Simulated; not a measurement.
# FeNi2S4: one geometry, two states

An SCF can end in more than one state. Here FeNi2S4, a thin film with vacuum on both sides, is run from each state found earlier: which lies lowest, and what else changes?

All numbers below are computed with an electronic-structure code (DFT, PBE, with U_eff = 3.22 eV on Ni d, dipole correction along c and an applied field of -0.226 V/Å, plane waves, PAW).

## Step 1: The structure

Cell: a = 6.780 Å, b = 6.900 Å, c = 20.749 Å, α = 90.00°, β = 90.00°, γ = 87.52°. First neighbours, in Å of the first eight atoms: Fe1: 4 S at 2.16 to 2.36; Fe2: 2 S at 2.19 to 2.25; Ni3: 5 S at 2.15 to 2.46; Ni4: 5 S at 2.18 to 2.41; Ni5: 5 S at 2.17 to 2.48; Ni6: 5 S at 2.21 to 2.45; S7: 1 Fe at 2.28, 2 Ni at 2.38 to 2.42; S8: 3 Ni at 2.17 to 2.48, 1 Fe at 2.19.

The coordinates stand in the input below.

The states: A, Fe1 up, Fe2 up, Ni3 down, Ni4 down, Ni5 down, Ni6 down (collinear spin); B, Fe1 up, Fe2 up, Ni3 down, Ni4 up, Ni5 down, Ni6 down (collinear spin). Each run reads its own saved solution as saved_state.

## Step 2: Run from state A

The input, input.yaml:

```yaml
crystal:
  lattice:
    - [6.779855, 0.0, 0.0]
    - [0.299062, 6.893194, 0.0]
    - [0.0, 0.0, 20.74942178]
  atoms:
    - { symbol: Fe, position: [0.944561, 0.317194, 0.47065668], spin: 4.0 }
    - { symbol: Fe, position: [0.46426, 0.325887, 0.59035003], spin: 4.0 }
    - { symbol: Ni, position: [0.437617, 0.570433, 0.4197336], spin: -2.0 }
    - { symbol: Ni, position: [0.429791, 0.075991, 0.41537075], spin: -2.0 }
    - { symbol: Ni, position: [0.698091, 0.825511, 0.53112246], spin: -2.0 }
    - { symbol: Ni, position: [0.192063, 0.823465, 0.53578431], spin: -2.0 }
    - { symbol: S, position: [0.950213, 0.575845, 0.53889097] }
    - { symbol: S, position: [0.450232, 0.572811, 0.52413557] }
    - { symbol: S, position: [0.653217, 0.332895, 0.41391791] }
    - { symbol: S, position: [0.668932, 0.824895, 0.4270046] }
    - { symbol: S, position: [0.946799, 0.045325, 0.53979543] }
    - { symbol: S, position: [0.439711, 0.056215, 0.53059206] }
    - { symbol: S, position: [0.202489, 0.309474, 0.40964997] }
    - { symbol: S, position: [0.203696, 0.816752, 0.41759528] }
kpoints:
  mp_grid: { grid: [3, 3, 1], shift: [0.0, 0.0, 0.0] }
magnetization:
  spin_polarized: true
scf:
  occupations: { method: fermi_dirac }
  lower_state_search: "off"
  max_iter: 200
hamiltonian:
  pseudopotentials: { kind: paw }
  xc: pbe
  hubbard: { projectors: atomic, sites: [{ species: Ni, l: d, u_eff: 3.22 }] }
efield:
  axis: 3
  dipole_correction: true
  amplitude: -0.226
basis:
  ecutwfc: 420
  fft_grid_basis: typed
output:
  forces: true
  stress: true
  eigenvalues: true
  bader: true
  populations: true
  elf: true
  write_potential: true
  volumetric_format: npy
  dos:
    e_range: [-12, 8]
    de: 0.05
    projected: { site_lists: { Fe: [Fe], Ni: [Ni], S: [S] } }
    method: { smearing: { sigma: 0.1, scheme: gaussian } }
  write_potential_components: true
checkpoint:
  read: saved_state
```

## Step 4: Run from state B

Changes to input.yaml since step 2:

```diff
@@ -8,6 +8,6 @@
     - { symbol: Fe, position: [0.46426, 0.325887, 0.59035003], spin: 4.0 }
-    - { symbol: Ni, position: [0.437617, 0.570433, 0.4197336], spin: -2.0 }
-    - { symbol: Ni, position: [0.429791, 0.075991, 0.41537075], spin: -2.0 }
-    - { symbol: Ni, position: [0.698091, 0.825511, 0.53112246], spin: -2.0 }
-    - { symbol: Ni, position: [0.192063, 0.823465, 0.53578431], spin: -2.0 }
+    - { symbol: Ni, position: [0.437617, 0.570433, 0.4197336], spin: 2.0 }
+    - { symbol: Ni, position: [0.429791, 0.075991, 0.41537075], spin: 2.0 }
+    - { symbol: Ni, position: [0.698091, 0.825511, 0.53112246], spin: 2.0 }
+    - { symbol: Ni, position: [0.192063, 0.823465, 0.53578431], spin: 2.0 }
     - { symbol: S, position: [0.950213, 0.575845, 0.53889097] }
```

(Steps that only read results are left out.)

**Question.** What will these runs give? Wanted: for each run, free energy; largest site moment; size of the net moment; gap; pressure; largest force.

As calculated:

| state | free energy (meV/atom) | largest site moment (μB) | size of the net moment (μB/cell) | gap (eV) | pressure (GPa) | largest force (eV/Å) | SCF cycles |
| --- | --- | --- | --- | --- | --- | --- | --- |
| A | 0.0 | 2.84 | 2.91 | metal | -1.2 | 2.31 | 31 |
| B | 1.0 | 2.84 | 4.90 | metal | -1.3 | 2.25 | 29 |

State A lies lowest, 1.0 meV per atom under state B. The atoms are far from rest (forces to 2.3 eV/Å), so order and character hold for this geometry alone. Every run converged, so convergence alone does not show that a state is the lowest.

Keep in mind: the exchange-correlation potential is rough where the density is thin; the k mesh is coarse for a cell without a gap; stress is the mean over slab and vacuum.

Time and hardware: of two timed runs behind this (inputs of 14 atoms), the shorter needed 75 s of wall time and the longer 78 s, on 4 threads (processor not recorded). The program was a development build.
